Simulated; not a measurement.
The elements of this relaxed trial crystal are hidden behind letters.

```
lattice vectors (Å)
   2.6207    1.5131    4.7248
  -2.6207    1.5131    4.7248
   0.0000   -3.0261    4.7248
fractional positions
X 0.2500 0.2500 0.2500
X 0.7500 0.7500 0.7500
Z 0.0000 0.0000 0.0000
Z 0.5000 0.5000 0.5000
Q 0.6039 0.2500 0.8961
Q 0.2500 0.8961 0.6039
Q 0.1039 0.3961 0.7500
Q 0.8961 0.6039 0.2500
Q 0.3961 0.7500 0.1039
Q 0.7500 0.1039 0.3961
```

These are results of an electronic-structure code, DFT PBE, scalar-relativistic, plane waves, PAW, not measurements. Settings of the last relaxation (10-atom cell): 420 eV, 6×6×6 k points, Gaussian smearing of 0.02 eV, no spin polarisation.

- Space group: R-3c (No. 167)
- Conventional cell: a = 5.241 Å, c = 14.174 Å
- Volume per atom: 11.24 Å³
- Density: 3.82 g/cm³
- Energy over the elements: −2.536 eV/atom
- Gap on the 6×6×6 mesh of the 10-atom cell: 4.21 eV

Energies are uncorrected and count from the elements' standard states at the same level.

Task: X is an s-block element of period 2, Z is a d-block element of period 4 and Q is a p-block element of period 2. Which elements are they?

Result: X = Li, Z = Zn, Q = F, so the formula is LiZnF3. Density times volume gives a mean mass of 3.82 × 11.24/1.6605 = 25.9 u per atom, and this set has 25.9 u. Li is surrounded by 3 F at 1.85 Å; around Zn lie 6 F at 2.07 Å; F is surrounded by 1 Li at 1.85 Å and 2 Zn at 2.07 Å. Other sets within the hints have nearly the same mass, so mass alone doesn't settle it; this one was computed.

Kohn–Sham gaps at this level usually fall short of measured ones. A later test with randomly moved atoms came back to the same energy, though modes that don't fit the test's cell weren't probed.

Timing: of two of the runs behind this (PBE cell relaxation; inputs of 10 atoms), the shorter needed 19 s of wall time and the longer 38 s, on one thread of Arm Neoverse V2. Launch command: `dft run input.yaml --threads 1 --pin off --max-ram 2560MiB --backend cpu --events-out ev --progress --plain --runs-dir out`. The hosts were shared, so the times are rough. The program was a development build.
